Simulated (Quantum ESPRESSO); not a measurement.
# BP (F-43m): modes at Γ and the response to a field, part 3 of 5

Aim: the zone-centre modes of BP (F-43m).

Quantum ESPRESSO 7.5; DFT PBE, scalar-relativistic, plane waves, GBRV ultrasoft pseudopotentials.

So far. Step 5 (Zone-centre response): The acoustic modes at Γ come out as far as 1.4 cm⁻¹ from zero, where they should vanish, a small numerical error; the Born charges miss their sum rule by 0.0038 e, which is good. Step 6 (Modes with the sum rule): The rule moves no optical mode by more than 0.1 cm⁻¹.

### Step 7. Check by a frozen phonon

The atoms are moved along one mode, by 0.015 Å at most in any Cartesian component, and the restoring forces give its frequency without the response code: a check of the response kernel of this functional.

The input, frozen.in:

```
 &control
    calculation='scf',
    prefix='x',
    outdir='./tmp',
    pseudo_dir='./pseudo',
    tprnfor=.true.,
 /
 &system
    ibrav=0,
    nat=2,
    ntyp=2,
    ecutwfc=50.0,
    ecutrho=400.0,
    occupations='fixed',
    nbnd=6,
 /
 &electrons
    conv_thr=1.0d-11,
    mixing_beta=0.7,
    electron_maxstep=100,
 /
ATOMIC_SPECIES
 B      10.8100  B.upf
 P      30.9738  P.upf
CELL_PARAMETERS angstrom
    -2.273032772    0.000000000    2.273032772
     0.000000000    2.273032772    2.273032772
    -2.273032772    2.273032772    0.000000000
ATOMIC_POSITIONS crystal
 B      0.003299556   0.003299556  -0.003299556
 P      0.248848552   0.248848552   0.251151448
K_POINTS automatic
 12 12 12 0 0 0
```

The run is started by

```
OMP_NUM_THREADS=1 mpirun -n 4 pw.x -nk 4 -in frozen.in > frozen.out
```

Output:

```text
[banner, memory and clock lines left out]
Program PWSCF v.7.5

     Message from routine setup:
     using ibrav=0 with symmetry is DISCOURAGED, use correct ibrav instead

     G-vector sticks info

     bravais-lattice index     =            0
     lattice parameter (alat)  =       6.0746  a.u.
     unit-cell volume          =     158.5053 (a.u.)^3
     number of atoms/cell      =            2
     number of atomic types    =            2
     number of electrons       =         8.00
     number of Kohn-Sham states=            6
     kinetic-energy cutoff     =      50.0000  Ry
     charge density cutoff     =     400.0000  Ry
     scf convergence threshold =      1.0E-11
     mixing beta               =       0.7000
     number of iterations used =            8  plain     mixing
     Exchange-correlation=  SLA  PW   PBX  PBC
                           (   1   4   3   4   0   0   0)

     celldm(1)=   6.074626  celldm(2)=   0.000000  celldm(3)=   0.000000
     celldm(4)=   0.000000  celldm(5)=   0.000000  celldm(6)=   0.000000

     crystal axes: (cart. coord. in units of alat)
               a(1) = (  -0.707107   0.000000   0.707107 )
               a(2) = (   0.000000   0.707107   0.707107 )
               a(3) = (  -0.707107   0.707107   0.000000 )

     reciprocal axes: (cart. coord. in units 2 pi/alat)
               b(1) = ( -0.707107 -0.707107  0.707107 )
               b(2) = (  0.707107  0.707107  0.707107 )
               b(3) = ( -0.707107  0.707107 -0.707107 )

     PseudoPot. # 1 for B  read from file:
     ./pseudo/B.upf
     Pseudo is Ultrasoft + core correction, Zval =  3.0
     Using radial grid of  781 points,  4 beta functions with:
                l(1) =   0
                l(2) =   0
                l(3) =   1
                l(4) =   1
     Q(r) pseudized with  8 coefficients,  rinner =    1.100   1.100   1.100

     PseudoPot. # 2 for P  read from file:
     ./pseudo/P.upf
     Pseudo is Ultrasoft + core correction, Zval =  5.0
     Using radial grid of  903 points,  6 beta functions with:
                l(1) =   0
                l(2) =   0
                l(3) =   1
                l(4) =   1
                l(5) =   2
                l(6) =   2
     Q(r) pseudized with  8 coefficients,  rinner =    1.300   1.300   1.300
                                                       1.300   1.300

     atomic species   valence    mass     pseudopotential
     B                 3.00    10.81000     B ( 1.00)
     P                 5.00    30.97380     P ( 1.00)

      4 Sym. Ops. (no inversion) found

   Cartesian axes

     site n.     atom                  positions (alat units)
         1        B      tau(   1) = (   0.0000000  -0.0000000   0.0046663  )
         2        P      tau(   2) = (  -0.3535534   0.3535534   0.3519250  )

     number of k points=   280

     Number of k-points >= 100: set verbosity='high' to print them.

     Dense  grid:    21547 G-vectors     FFT dimensions: (  40,  40,  40)

     Smooth grid:     7631 G-vectors     FFT dimensions: (  27,  27,  27)

     Initial potential from superposition of free atoms

     starting charge       7.9996, renormalised to       8.0000
     Starting wfcs are    8 randomized atomic wfcs

     per-process dynamical memory:    25.3 Mb

     Self-consistent Calculation

     iteration #  1     ecut=    50.00 Ry     beta= 0.70
     Davidson diagonalization with overlap
     ethr =  1.00E-02,  avg # of iterations =  3.2

     total energy              =     -21.93949115 Ry
     estimated scf accuracy    <       0.14979503 Ry

     iteration #  2     ecut=    50.00 Ry     beta= 0.70
     Davidson diagonalization with overlap
     ethr =  1.87E-03,  avg # of iterations =  2.0

     total energy              =     -21.96919236 Ry
     estimated scf accuracy    <       0.02318251 Ry

     iteration #  3     ecut=    50.00 Ry     beta= 0.70
     Davidson diagonalization with overlap
     ethr =  2.90E-04,  avg # of iterations =  2.1

     total energy              =     -21.97302244 Ry
     estimated scf accuracy    <       0.00042490 Ry

     iteration #  4     ecut=    50.00 Ry     beta= 0.70
     Davidson diagonalization with overlap
     c_bands:  1 eigenvalues not converged
     c_bands:  1 eigenvalues not converged
     c_bands:  1 eigenvalues not converged
     ethr =  5.31E-06,  avg # of iterations =  6.3

     total energy              =     -21.97324219 Ry
     estimated scf accuracy    <       0.00013554 Ry

     iteration #  5     ecut=    50.00 Ry     beta= 0.70
     Davidson diagonalization with overlap
     ethr =  1.69E-06,  avg # of iterations =  4.1

     total energy              =     -21.97329847 Ry
     estimated scf accuracy    <       0.00000473 Ry

     iteration #  6     ecut=    50.00 Ry     beta= 0.70
     Davidson diagonalization with overlap
     ethr =  5.91E-08,  avg # of iterations =  4.6

     total energy              =     -21.97330695 Ry
     estimated scf accuracy    <       0.00000004 Ry

     iteration #  7     ecut=    50.00 Ry     beta= 0.70
     Davidson diagonalization with overlap
     ethr =  5.00E-10,  avg # of iterations =  5.3

     total energy              =     -21.97330706 Ry
     estimated scf accuracy    <       0.00000002 Ry

     iteration #  8     ecut=    50.00 Ry     beta= 0.70
     Davidson diagonalization with overlap
     ethr =  2.74E-10,  avg # of iterations =  2.0

     total energy              =     -21.97330707 Ry
     estimated scf accuracy    <          4.5E-10 Ry

     iteration #  9     ecut=    50.00 Ry     beta= 0.70
     Davidson diagonalization with overlap
     ethr =  5.58E-12,  avg # of iterations =  4.2

     End of self-consistent calculation

     Number of k-points >= 100: set verbosity='high' to print the bands.

     highest occupied, lowest unoccupied level (ev):     9.2987   10.3939

!    total energy              =     -21.97330707 Ry
     estimated scf accuracy    <          3.6E-12 Ry

     The total energy is the sum of the following terms:
     one-electron contribution =       6.68587089 Ry
     hartree contribution      =       1.27253134 Ry
     xc contribution           =      -8.98627728 Ry
     ewald contribution        =     -20.94543202 Ry

     convergence has been achieved in   9 iterations

     Forces acting on atoms (cartesian axes, Ry/au):

     atom    1 type  1   force =     0.00000000    0.00000000   -0.01483894
     atom    2 type  2   force =    -0.00000000   -0.00000000    0.01483894

     Total force =     0.020985     Total SCF correction =     0.000000

     XML data file, charge density, pseudopotentials, collected wavefunctions
```

Run time: 11 s. Hardware: 4 MPI ranks of Arm Neoverse V1, shared host.

Read from the output:

```
gap on the k-mesh              : 1.095 eV
frequency from the forces      : 799.9 cm⁻¹
frequency from linear response : 800.1 cm⁻¹
```

The forces give 799.9 cm⁻¹ against 800.1 cm⁻¹ from linear response after the sum rule.

### Step 8. The LO-TO splitting (1 0 0)

A longitudinal polar mode sets up a macroscopic field that stiffens it; the term hangs on the direction from which q goes to zero.

The input, dynmat.in:

```
 &input
    fildyn='g.dyn',
    asr='simple',
    fileig='dynmat.eig',
    q(1)=1.0,
    q(2)=0.0,
    q(3)=0.0,
 /
```

The run is started by

```
dynmat.x -in dynmat.in > dynmat.out
```

Output:

```text
[banner, memory and clock lines left out]
Program DYNMAT v.7.5

     Reading Dynamical Matrix from file g.dyn
     ...Force constants read
     ...epsilon and Z* read

     Polarizability (A^3 units)
     multiply by 0.268401 for Clausius-Mossotti correction
        15.284389   -0.000000   -0.000000
        -0.000000   15.284389    0.000000
        -0.000000    0.000000   15.284389

     IR activities are in (D/A)^2/amu units

# mode   [cm-1]    [THz]      IR
    1     -0.00   -0.0000    0.0000
    2      0.00    0.0000    0.0000
    3      0.00    0.0000    0.0000
    4    800.10   23.9864    0.6967
    5    800.10   23.9864    0.6967
    6    804.39   24.1152    0.6967
```

Run time: 0.46 s. Hardware: 1 thread.

This step gave:

| Item | Value |
| --- | --- |
| highest mode moved by the LO-TO term | 804.4 cm⁻¹ |

Zone-centre frequencies as printed; negative means imaginary. Modes:

```
mode  frequency (cm⁻¹)
   1                 0
   2                 0
   3                 0
   4             800.1
   5             800.1
   6             804.4
```

The field moves one mode, from 800 to 804 cm⁻¹; the others stay.

### Step 9. Ground state, volume × 0.94

Bonds stiffen under compression, so frequencies follow the volume; the atoms are not relaxed anew.

The input, scf.in:

```
 &control
    calculation='scf',
    prefix='x',
    outdir='./tmp',
    pseudo_dir='./pseudo',
    tprnfor=.true.,
    tstress=.true.,
 /
 &system
    ibrav=0,
    nat=2,
    ntyp=2,
    ecutwfc=50.0,
    ecutrho=400.0,
    occupations='fixed',
    nbnd=6,
 /
 &electrons
    conv_thr=1.0d-12,
    mixing_beta=0.7,
    electron_maxstep=100,
 /
ATOMIC_SPECIES
 B      10.8100  B.upf
 P      30.9738  P.upf
CELL_PARAMETERS angstrom
    -2.226631328    0.000000000    2.226631328
     0.000000000    2.226631328    2.226631328
    -2.226631328    2.226631328    0.000000000
ATOMIC_POSITIONS crystal
 B      0.000000000   0.000000000   0.000000000
 P      0.250000000   0.250000000   0.250000000
K_POINTS automatic
 12 12 12 0 0 0
```

The run is started by

```
OMP_NUM_THREADS=1 mpirun -n 4 pw.x -nk 4 -in scf.in > scf.out
```

Output:

```text
[banners, grids, parts of the stress and lines that vanish by symmetry left out]
[banner, memory and clock lines left out]
Program PWSCF v.7.5

[...]
kinetic-energy cutoff     =      50.0000  Ry
     charge density cutoff     =     400.0000  Ry
     scf convergence threshold =      1.0E-12
[...]
Exchange-correlation=  SLA  PW   PBX  PBC
                           (   1   4   3   4   0   0   0)
[...]
24 Sym. Ops. (no inversion) found
[...]
number of k points=    72
[...]
End of self-consistent calculation
[...]
highest occupied, lowest unoccupied level (ev):     9.9964   11.1625
!    total energy              =     -21.97008079 Ry
[...]
convergence has been achieved in   9 iterations
[...]
atom    1 type  1   force =     0.00000000    0.00000000   -0.00000000
     atom    2 type  2   force =     0.00000000    0.00000000   -0.00000000
     Total force =     0.000000     Total SCF correction =     0.000000
[...]
total   stress  (Ry/bohr**3)                   (kbar)     P=      112.79
[...]
XML data file, charge density, pseudopotentials, collected wavefunctions
```

It took 4.3 s on 4 MPI ranks.

Read from the output:

```yaml
volume_per_atom: 11.04 Å³
pressure: 11.28 GPa
gap_on_the_k_mesh: 1.166 eV
```

[end of part 3 of 5]

[Host names and launcher messages were left out of these logs when they were recorded.]

[Logs are printed without paths, hosts, clocks, repeated set-up lines and the standing remarks that a program may print on its own settings, such as how far it seeks lower states.]

[Hosts, paths, dates, database ids (printed as entryN), source tags and the programs' standing remarks are cut or masked in the printed files.]
